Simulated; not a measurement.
**LaSi$_{2}$Ru$_{3}$: input and output**

input.yaml

```yaml
crystal:
  lattice:
    - [3.029477, 5.247206, 0.0]
    - [-3.029477, 5.247206, 0.0]
    - [0.0, 0.0, 3.249459]
  atoms:
    - { symbol: Si, position: [0.3333, 0.3334, 0.0] }
    - { symbol: Si, position: [0.6666, 0.6667, 0.0] }
    - { symbol: Ru, position: [0.5, 0.5, 0.5] }
    - { symbol: Ru, position: [0.5, 0.0, 0.5] }
    - { symbol: Ru, position: [0.0, 0.5, 0.5] }
    - { symbol: La, position: [0.0, 0.0, 0.0] }
  symmetry: { tolerance: 0.0003 }
kpoints:
  mp_grid: { grid: [7, 7, 10], shift: [0, 0, 0] }
  band_path:
    path:
      - [0.0, 0.0, 0.0]
      - [0.49999998, -1.0e-07, 0.0]
      - [0.66666657, 0.33333318, 0.0]
      - [0.0, 0.0, 0.0]
      - [0.0, 0.0, 0.5]
      - [0.49999998, -1.0e-07, 0.5]
      - [0.66666657, 0.33333318, 0.5]
      - [0.0, 0.0, 0.5]
      - [0.49999998, -1.0e-07, 0.5]
      - [0.49999998, -1.0e-07, 0.0]
      - [0.66666657, 0.33333318, 0.5]
    npoints: 6
magnetization:
  spin_polarized: false
scf:
  occupations: { method: fermi_dirac, width: 0.0267 }
  lower_state_search: "off"
  max_iter: 200
hamiltonian:
  pseudopotentials: { kind: paw }
  xc: pbe
basis:
  ecutwfc: 420
  fft_grid_basis: typed
output:
  forces: true
  stress: true
  eigenvalues: true
  bader: true
  populations: true
  elf: true
  write_potential: true
  volumetric_format: npy
  dos:
    e_range: [-12, 8]
    de: 0.05
    projected: { site_lists: { La: [La], Ru: [Ru], Si: [Si] } }
checkpoint:
  read: saved_state
```

The saved state is an earlier solution for the same cell, perhaps on another mesh. 

Excerpt of what it printed:

```
SCF iter   1: F=—  Δρ=1.92e-3  dr2=2.41e-3
SCF iter   2: F=—  Δρ=9.25e-4  dr2=5.37e-4
SCF iter   3: F=—  Δρ=1.42e-4  dr2=3.37e-5
SCF iter   4: F=—  Δρ=4.19e-5  dr2=2.06e-6
SCF iter   5: F=—  Δρ=8.77e-6  dr2=1.16e-7
SCF iter   6: F=-25161.4398 eV  Δρ=1.68e-6  dr2=2.64e-9
Free energy (F): -25161.4398 eV
Harris-Foulkes:  -25161.4398 eV  (|F-HF|=4.73e-10)
Internal energy: -25161.4340 eV  (E = F + TS)
E sigma→0 (E₀):  -25161.4369 eV
Entropy (-TS):   -0.0058 eV (-0.968 meV/atom)
Fermi energy:    15.5883 eV
--- Forces (eV/Å), atoms counted from 1 ---
  atom   1  Si     0.0000     0.0000     0.0000
  atom   2  Si     0.0000     0.0000     0.0000
  atom   3  Ru     0.0000     0.0000     0.0000
  atom   4  Ru     0.0000     0.0000     0.0000
  atom   5  Ru     0.0000     0.0000     0.0000
  atom   6  La     0.0000     0.0000     0.0000
--- Stress (GPa, compression-positive) ---
       -4.0902       0.0000       0.0000
        0.0000      -4.0902       0.0000
        0.0000       0.0000       1.4285
  P = ⅓ Tr σ = -2.2506 GPa (-22.506 kbar)
--- Bader charges: 6 sites ---
  site symbol  charge [e]  shift [e]
     0     Si      0.5111     0.0080
     1     Si      0.5111     0.0080
     2     Ru     -0.8196     0.0054
     3     Ru     -0.8195     0.0054
     4     Ru     -0.8196     0.0054
     5     La      1.4364     0.0000
```

Origin: a known structure type with other elements, at an estimated volume, so it need not be a known compound. Caveats: f levels without a U or exact exchange are poorly placed.

Time and hardware: the run behind this (6 atoms in its input) needed 63 s of wall time on one thread (processor not recorded). The program was a development build.
